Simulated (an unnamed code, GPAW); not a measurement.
## A script for BiTeI (GLLB-SC)

These are simulated results from GPAW 26.7.0, not measurements. The cell was built from a prototype and was relaxed with r2SCAN in plane waves (unnamed code). It may be hypothetical. It is a single sheet, repeated along a and b, with vacuum along c. All runs are without spin polarisation.

In-plane lattice: a = 4.277 Å, b = 4.277 Å, γ = 120.0°; thickness between the outer nuclei 4.04 Å. Bi is surrounded by 3 Te at 3.06 Å and 3 I at 3.33 Å; Te is surrounded by 3 Bi at 3.06 Å; I is surrounded by 3 Bi at 3.33 Å.

GLLB-SC is a model potential. Its fundamental gap is the Kohn-Sham gap plus a derivative discontinuity, which the script evaluates at the band edges among the listed k points. Its total energy isn't variational and serves nothing here.

run.py reads:

```python
import json
from ase import Atoms
from gpaw import GPAW, PW, FermiDirac

atoms = Atoms(['Bi', 'Te', 'I'],
              cell=[[4.27670486, 0.0, 0.0], [-2.13835243, 3.70373506, 0.0], [0.0, 0.0, 31.31658736]],
              scaled_positions=[[0.333333333, 0.666666667, 0.291891083], [0.666666667, 0.333333333, 0.349712065], [0.666666667, 0.333333333, 0.220559759]],
              pbc=True)
calc = GPAW(mode=PW(400), xc='GLLBSC', kpts={'size': (6, 6, 1), 'gamma': True},
            occupations=FermiDirac(0.02), maxiter=100, legacy_gpaw=True, txt='gpaw.txt')
atoms.calc = calc
res = {'energy': atoms.get_potential_energy(force_consistent=True)}
res['electrons'] = calc.get_number_of_electrons()
res['k'] = calc.get_ibz_k_points().tolist()
res['levels'] = [calc.get_eigenvalues(kpt=i).tolist() for i in range(len(res['k']))]
points = [[0.0, 0.0, 0.0], [0.5, 0.0, 0.0], [0.333333, 0.333333, 0.0], [0.1, 0.1, 0.0]]
bands = calc.fixed_density(kpts=points, symmetry='off', nbands=round(res['electrons']) // 2 + 6, convergence={'bands': -2}, txt='bands.txt')
res['points'] = [bands.get_eigenvalues(kpt=i).tolist() for i in range(len(points))]
homo, lumo = bands.get_homo_lumo()
potential = calc.hamiltonian.xc.response.calculate_discontinuity_potential(homo, lumo)
res['discontinuity'] = bands.hamiltonian.xc.response.calculate_discontinuity(potential)
json.dump(res, open('results.json', 'w'))
print('free energy (eV):', round(res['energy'], 5))
```

Command: `python run.py`.

The log gpaw.txt, trimmed of paths, versions and times, then the last line on the terminal. An iter line gives the energy in eV and the logarithms of the changes of orbitals (plane waves alone) and density (c: converged):

```
___ ___ ___ _ _ _
 |   |   |_  | | | |

 | | | | | . | | | |

 |__ |  _|___|_____|  26.7.0
 |___|_|

Input parameters:
  kpts: {gamma: True,
         size: (6, 6, 1)}
  maxiter: 100
  mode: {ecut: 400.0,
         name: pw}
  occupations: {fixmagmom: False,
                name: fermi-dirac,
                width: 0.02}
  xc: GLLBSC

System changes: positions, numbers, cell, pbc, initial_charges, initial_magmoms

Initialize ...

species:
  Bi:
    name:    Bismuth
    Z:       83.0
    valence: 15
    core:    68
    charge:  0.0  # [|e|]
    compensation charges:
      type: gauss
      rc: 0.38  # [Å]
      lmax: 2
    cutoffs:
      filter: 2.23  # [Å]
      core: 2.33  # [Å]
    projectors
    | kind |    occ | energy [eV] | rcut [Å] |

    |------|--------|-------------|----------|

    |   6s |  2.000 |     -15.926 |    1.286 |

    |   6p |  3.000 |      -6.531 |    1.275 |

    |   5d | 10.000 |     -28.645 |    1.349 |

    |    s |        |      11.285 |    1.286 |

    |    p |        |      20.681 |    1.275 |

    |    d |        |      -1.433 |    1.349 |

    Using partial waves for Bi as LCAO basis

  Te:
    name:    Tellurium
    Z:       52.0
    valence: 6
    core:    46
    charge:  0.0  # [|e|]
    compensation charges:
      type: gauss
      rc: 0.36  # [Å]
      lmax: 2
    cutoffs:
      filter: 2.09  # [Å]
      core: 3.17  # [Å]
    projectors
    | kind |    occ | energy [eV] | rcut [Å] |

    |------|--------|-------------|----------|

    |   5s |  2.000 |     -17.259 |    1.180 |

    |   5p |  4.000 |      -8.515 |    1.196 |

    |    s |        |       9.952 |    1.180 |

    |    p |        |      18.697 |    1.196 |

    |    d |        |       0.000 |    1.238 |

    Using partial waves for Te as LCAO basis

  I:
    name:    Iodine
    Z:       53.0
    valence: 7
    core:    46
    charge:  0.0  # [|e|]
    compensation charges:
      type: gauss
      rc: 0.37  # [Å]
      lmax: 2
    cutoffs:
      filter: 2.06  # [Å]
      core: 2.96  # [Å]
    projectors
    | kind |    occ | energy [eV] | rcut [Å] |

    |------|--------|-------------|----------|

    |   5s |  2.000 |     -20.049 |    1.164 |

    |   5p |  5.000 |     -10.166 |    1.164 |

    |    s |        |       7.162 |    1.164 |

    |    p |        |      17.045 |    1.164 |

    |    d |        |       0.000 |    1.164 |

    Using partial waves for I as LCAO basis

Reference energy: -962869.843581  # eV

Spin-paired calculation

Convergence criteria:
 Maximum [total energy] change in last 3 cyles: 0.0005 eV / valence electron
 Maximum integral of absolute [dens]ity change: 0.0001 electrons / valence electron
 Maximum integral of absolute [eigenst]ate change: 4e-08 eV^2 / valence electron
 Maximum number of scf [iter]ations: 100
 (Square brackets indicate name in SCF output, whereas a 'c' in
 the SCF output indicates the quantity has converged.)

Symmetries present (total): 2

  ( 1  0  0)  (-1  0  0)
  ( 0  1  0)  ( 1  1  0)
  ( 0  0  1)  ( 0  0  1)

36 k-points: 6 x 6 x 1 Monkhorst-Pack grid + [1/12,1/12,0.000000]
13 k-points in the irreducible part of the Brillouin zone
       k-points in crystal coordinates                weights
   0:     0.00000000    0.00000000    0.00000000          1/36
   1:     0.00000000    0.16666667    0.00000000          2/36
   2:     0.00000000    0.33333333    0.00000000          2/36
   3:     0.00000000    0.50000000    0.00000000          1/36
   4:     0.16666667    0.00000000    0.00000000          4/36
   5:     0.16666667    0.16666667    0.00000000          4/36
   6:     0.16666667    0.50000000    0.00000000          4/36
   7:     0.33333333   -0.16666667    0.00000000          2/36
   8:     0.33333333    0.00000000    0.00000000          4/36
   9:     0.33333333    0.33333333    0.00000000          2/36
          ...
  12:     0.50000000    0.50000000    0.00000000          2/36

Wave functions: Plane wave expansion
  Cutoff energy: 400.000 eV
  Number of coefficients (min, max): 8869, 9052
  Pulay-stress correction: 0.000000 eV/Ang^3 (de/decut=0.000000)
  Using FFTW library
  ScaLapack parameters: grid=1x1, blocksize=None
  Wavefunction extrapolation:
    Improved wavefunction reuse through dual PAW basis

Occupation numbers: Fermi-Dirac:
  width: 0.0200  # eV

Eigensolver
   Davidson(niter=2)

Densities:
  Coarse grid: 20*20*147 grid
  Fine grid: 40*40*294 grid
  Total Charge: 0.000000

Density mixing:
  Method: separate
  Backend: msr1
  Linear mixing parameter: 0.05
  old densities: 10
  Width of damping distribution: 1.1
  Damping of long wavelength oscillations: 20

Hamiltonian:
  XC and Coulomb potentials evaluated on a 40*40*294 grid
  Using the GLLBSC Exchange-Correlation functional
  External potential:
    NoExternalPotential

XC parameters: GLLBSC functional being used consists of
  -----------------------------------------------------------------------
  | Weight | Module     | Description                                   |

  -----------------------------------------------------------------------
  |  1.000 | SCREENING  | GGA_X_PBE_SOL with 2 nearest neighbor stencil |

  |  1.000 | RESPONSE   | eps=0.0500 eV                                 |

  |  1.000 | XC         | GGA_C_PBE_SOL with 2 nearest neighbor stencil |

  -----------------------------------------------------------------------

Total number of cores used: 1

Number of atoms: 3
Number of atomic orbitals: 17
Number of bands in calculation: 17
Number of valence electrons: 28
Bands to converge: occupied

... initialized

Initializing position-dependent things.

Density initialized from atomic densities
Creating initial wave functions:
  17 bands from LCAO basis set
Positions:
   0 Bi    -0.000000    2.469157    9.141033    ( 0.0000,  0.0000,  0.0000)
   1 Te     2.138352    1.234578   10.951788    ( 0.0000,  0.0000,  0.0000)
   2 I      2.138352    1.234578    6.907179    ( 0.0000,  0.0000,  0.0000)

Unit cell:
           periodic     x           y           z      points  spacing
  1. axis:    yes    4.276705    0.000000    0.000000    20     0.1852
  2. axis:    yes   -2.138352    3.703735    0.000000    20     0.1852
  3. axis:    yes    0.000000    0.000000   31.316587   147     0.2130

  Lengths:   4.276705   4.276705  31.316587
  Angles:   90.000000  90.000000 120.000000

Effective grid spacing dv^(1/3) = 0.2036

iter:   1   -11.749429
iter:   2   -12.099261   -1.12  -1.20
iter:   3   -12.220063   -1.37  -1.12
iter:   4   -11.509263   -1.47  -1.13
iter:   5   -11.447606   -1.77  -1.38
iter:   6   -11.530217   -1.83  -1.54
iter:   7   -11.311867   -1.84  -1.46
iter:   8   -11.231284   -2.32  -1.63
iter:   9   -11.240495   -2.90  -2.01
iter:  10   -11.211879   -3.03  -1.93
iter:  11   -11.204784   -3.16  -1.86
iter:  12   -11.220381   -3.23  -2.12
iter:  13   -11.208415   -3.93  -2.34
iter:  14   -11.188561   -3.92  -2.47
iter:  15   -11.193262   -4.27  -2.57
iter:  16   -11.193605c  -4.98  -3.29
iter:  17   -11.196543c  -5.24  -3.12
iter:  18   -11.197096c  -5.70  -3.46
iter:  19   -11.198066c  -6.06  -3.67
iter:  20   -11.197825c  -6.42  -4.26c
iter:  21   -11.197897c  -6.81  -4.18c
iter:  22   -11.198104c  -7.27  -4.62c
iter:  23   -11.197981c  -7.63c -4.63c

Converged after 23 iterations.

Energy contributions relative to reference atoms: (reference = -962869.843581)

Kinetic:        +97.028545
Potential:      -91.922372
External:        +0.000000
XC:             -15.004121
Entropy (-ST):   -0.000000
Local:           -1.300033
SIC:             +0.000000
--------------------------
Free energy:    -11.197981
Extrapolated:   -11.197981

GLLBSC response reference energy: -5.01626 eV (from HOMO)

Showing only first 2 kpts
 Kpt  Band  Eigenvalues  Occupancy
  0    12     -5.01635    2.00000
  0    13     -5.01635    2.00000
  0    14     -2.53705    0.00000
  0    15     -2.53705    0.00000

  1    12     -5.19876    2.00000
  1    13     -5.09085    2.00000
  1    14     -2.78189    0.00000
  1    15     -2.17786    0.00000

Fermi level: -3.75535

Gap: 1.877 eV
Transition (v -> c):
  (s=0, k=0, n=13, [0.00, 0.00, 0.00]) -> (s=0, k=9, n=14, [0.33, 0.33, 0.00])
Direct/indirect transitions are different
Direct gap: 2.309 eV
Transition at: (s=0, k=1, n=13, [0.00, 0.17, 0.00])

free energy (eV): -11.19798
```

The gap in the log is over the mesh alone; results.json adds the listed points. GLLB-SC gives a gap of 2.73 eV (1.843 eV Kohn-Sham over the listed points plus 0.890 eV discontinuity). On the same cell, plane-wave PBE (unnamed code, 12×12×1 k points and the special points) gives a gap of 1.65 eV and r2SCAN a gap of 1.86 eV; on shared hosts these took about 41 and 92 core-seconds on the 3-atom cell. Spin-orbit coupling, left out in all these runs, can cut or reorder the gap by tenths of an eV, up to about 1 eV with Pb or Bi.

Spin-orbit coupling is left out; in compounds of Pb, Bi, Tl or Hg it can lower a gap by up to about 1 eV, split its edges or invert the bands.
